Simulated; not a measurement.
## Computed properties of Al3As2N (ordering on zincblende)

All numbers come from an electronic-structure code. The cell comes from a prototype generator: it can be a known phase or a hypothetical one. No magnetic order is allowed.

The cell is an ordered 6-atom cell of Al3As2N on the zincblende lattice (I-4m2); cell and atoms were relaxed with r2SCAN. N has 4 Al at 2.04 Å; Al has 2 N at 2.04 Å and 2 As at 2.39 Å; As has 4 Al at 2.39 Å; Al has 4 As at 2.39 Å.

Space group I-4m2 (No. 119). a = 3.726 Å, b = 3.726 Å, c = 15.325 Å, α = 90.00°, β = 90.00°, γ = 90.00°

| atom | site | symmetry | x | y | z |
| --- | --- | --- | --- | --- | --- |
| N | 2a | -4m2 | 0.0000 | 0.0000 | 0.0000 |
| Al | 4f | 2mm. | 0.0000 | 0.5000 | 0.0543 |
| As | 4e | 2mm. | 0.5000 | 0.5000 | 0.1525 |
| Al | 2d | -4m2 | 0.5000 | 0.0000 | 0.2500 |

Relaxed lattice by functional, symmetry kept:
```
functional    k mesh  a (Å)   c (Å)  volume (Å³/atom)
       PBE  10×10×10  3.758  15.414             18.14
    r2SCAN     8×8×8  3.726  15.325             17.73
```

On this one geometry the levels give:
```tsv
level	k mesh	gap (eV)	kind	edges	least direct gap (eV)	rough cost
PBE	10×10×10	0.26	direct	Γ	0.26	50 core-seconds
PBE+SOC	10×10×10	0.17	direct	Γ	0.17	5 core-minutes
r2SCAN	10×10×10	0.67	direct	Γ	0.67	90 core-seconds
HSE06	6×6×6	0.96	direct	Γ	0.96	17 core-minutes
PBE0	6×6×6	1.60	direct	Γ	1.60	17 core-minutes
```
PBE, PBE+SOC: smearing of 0.02 eV; the others have fixed occupations.
Wave cutoffs: 420 eV, 500 eV (r2SCAN).
Costs come from shared machines and give only the order; PBE's includes the band path. The runs had 4 threads of Arm Neoverse V1, with other jobs on the host.

The HSE06 gap is direct at Γ: 0.96 eV. Spin-orbit coupling changes the PBE gap by -0.090 eV, to 0.17 eV. With so small a gap spin-orbit coupling can invert the bands, which the size of the gap doesn't show: the edges may have crossed and parted again.

r2SCAN covers 59 % of the step from PBE to HSE06, while HSE06 needs about 11 times r2SCAN's rough cost (on a coarser mesh). Spin-orbit coupling moves the least or the direct gap by up to 0.09 eV, so it is at the margin where a tenth of an eV counts. Among these functionals the gap stays direct.

Only the levels marked +SOC include spin-orbit coupling.
